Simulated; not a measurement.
Computed with DFT PBE, scalar-relativistic, plane waves, PAW. All cells share a 420 eV cutoff and Γ-centred k meshes spaced at most about 0.3 Å⁻¹ (about 0.25 or finer for metals, 2π included). No spin polarisation.

Temperature and zero-point effects are left out.

Question: Which of these relaxed structures of Li3C2 is the lowest in energy?
1.

```
CELL_PARAMETERS angstrom
4.04049 -1.28348 0.00000
4.04049 1.28348 0.00000
-1.98057 0.00000 5.99037
ATOMIC_POSITIONS crystal
Li 0.18240 0.18240 0.18087
Li 0.81760 0.81760 0.81913
Li 0.50000 0.50000 0.50000
C 0.76384 0.76384 0.45785
C 0.23617 0.23617 0.54215
```

2.

```
CELL_PARAMETERS angstrom
2.64571 1.52750 4.56199
-2.64571 1.52750 4.56199
0.00000 -3.05501 4.56199
ATOMIC_POSITIONS crystal
Li 0.15754 0.34246 0.75000
Li 0.75000 0.15754 0.34246
Li 0.34246 0.75000 0.15754
Li 0.84246 0.65754 0.25000
Li 0.25000 0.84246 0.65754
Li 0.65754 0.25000 0.84246
C 0.79692 0.79692 0.79692
C 0.70308 0.70308 0.70308
C 0.20308 0.20308 0.20308
C 0.29692 0.29692 0.29692
```

Answer: 1. The other, cell 2, lies 39 meV/atom higher. Forms: cell 1 C2/m; cell 2 R-3c. Counting C atoms around Li (those within 1.25 times the shortest such distance or 1.15 times the sum of covalent radii; a slash parts the counts of unlike sites): cell 1 has Li 3/6; cell 2 has Li 4. Cell 1 holds C–C chains (shortest 1.43 Å); cell 2 holds C–C pairs (shortest 1.28 Å). Both come from invented guesses. Even the lowest of the cells shown lies +0.09 eV/atom against the elements.

In C2/m an odd number of electrons in the primitive cell allows no gap without spin; a larger cell or a magnetic state could open one. Cells relaxed within their symmetry can be saddle points. Some candidate types were left out of the draw beforehand, so a known form may be missing.
